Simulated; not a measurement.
## 6 guesses for TaW2N4 and where they end

Computed with DFT PBE, scalar-relativistic, plane waves, PAW. All cells share a 420 eV cutoff and Γ-centred k meshes spaced about 0.3 Å⁻¹ or finer (0.25 for metals, 2π included). No spin polarisation in the final relaxations.

Each guess was relaxed in cell and atoms at zero pressure, within the symmetry of its start. Temperature and zero-point effects are left out. Coordination counts N atoms around Ta and W (those within 1.25 times the shortest such distance or 1.15 times the sum of covalent radii, 1.27 where that leaves under three; a plus sign parts nearer from farther groups).

```
guess                            made from  start group  V start (Å³/atom)       end group  V end (Å³/atom)  coordination at the end  gap on mesh (eV)  E over the lowest end (meV/atom)
    1  a cell proposed by chemical analogy         C2/m               12.6            C2/m             11.3                Ta 6, W 6                 0                                 0
    2                         Li2MnF4 type       I4/mmm               12.9          I4/mmm             10.8                Ta 6, W 6                 0                                23
    3  a cell proposed by chemical analogy     P6_3/mmc               12.4        P6_3/mmc             12.2              Ta 6, W 3+3                 0                               139
    4                        Li2MgBr4 type         Cmmm               12.3            Cmmm             11.0                Ta 6, W 6                 0                                72
    5  a cell proposed by chemical analogy        Fd-3m               12.6  Fd-3m (spinel)             11.7                Ta 4, W 6                 0                                93
    6                         Cr2AgS4 type         P2/m               12.6               ?                ?                        ?                 ?                                 ?
```

Guess 6 as it starts:

```
Ta W N
1.0
     5.20424    0.00000    0.00000
     0.00000    3.03600    0.00000
    -0.17997    0.00000    5.58167
Ta W N
1 2 4
Direct
  0.00000 0.00000 0.50000
  0.50000 0.50000 0.00000
  0.00000 0.00000 0.00000
  0.33008 0.00000 0.79405
  0.82562 0.50000 0.79098
  0.17438 0.50000 0.20902
  0.66992 0.00000 0.20595
```

Task: Predict the end of this guess and its energy over the lowest end.

Result: It ends in space group P2/m (No. 10), with a = 4.949 Å, b = 2.919 Å, c = 5.532 Å, β = 93.7°, 11.4 Å³/atom and no gap; its coordination is Ta 6, W 6. It lies 97 meV/atom over the lowest end, within the noise of guess 5 and below guess 3. Counting N atoms around Ta and W, this end and the lowest (guess 1) both have Ta 6, W 6.

Space group P2/m (No. 10). a = 4.949 Å, b = 2.919 Å, c = 5.532 Å, α = 90.00°, β = 93.66°, γ = 90.00°
```tsv
atom	site	symmetry	x	y	z
Ta	1c	2/m	0.0000	0.0000	0.5000
W	1e	2/m	0.5000	0.5000	0.0000
W	1a	2/m	0.0000	0.0000	0.0000
N	2m	m	0.3221	0.0000	0.7674
N	2n	m	0.8325	0.5000	0.7445
```

Energies over the elements count from the elements' standard structures at the same level (N₂ as a molecule), with no fitted energy shifts.

Task: Is the lowest end bound against the elements?

Result: Yes: its formation energy is −0.45 eV/atom. A negative formation energy is needed for stability but isn't enough: competing phases decide.

For metals, differences of a few meV/atom aren't resolved. These runs have no spin–orbit coupling, which can matter for Ta and W. With atoms moved at random, I4/mmm (by 36 meV/atom) fell into a lower structure. Without a clear test, and held by symmetry: C2/m, Cmmm, Fd-3m, P2/m and P6_3/mmc. A lower structure may well exist outside this small set. Some candidate types were left out of the draw beforehand, so a known form may be missing.

Cost: 12 of the runs behind this (PBE cell relaxation; inputs of 7 to 14 atoms) took 15 s to 5.8 min of wall time each (median 49 s), on one thread of Intel Xeon Platinum 8259CL (Skylake/Cascade Lake). Launch command: `dft run input.yaml --threads 1 --pin off --max-ram 2560MiB --backend cpu --events-out ev --progress --plain --runs-dir out`. The hosts were shared with other jobs. The program was a development build.
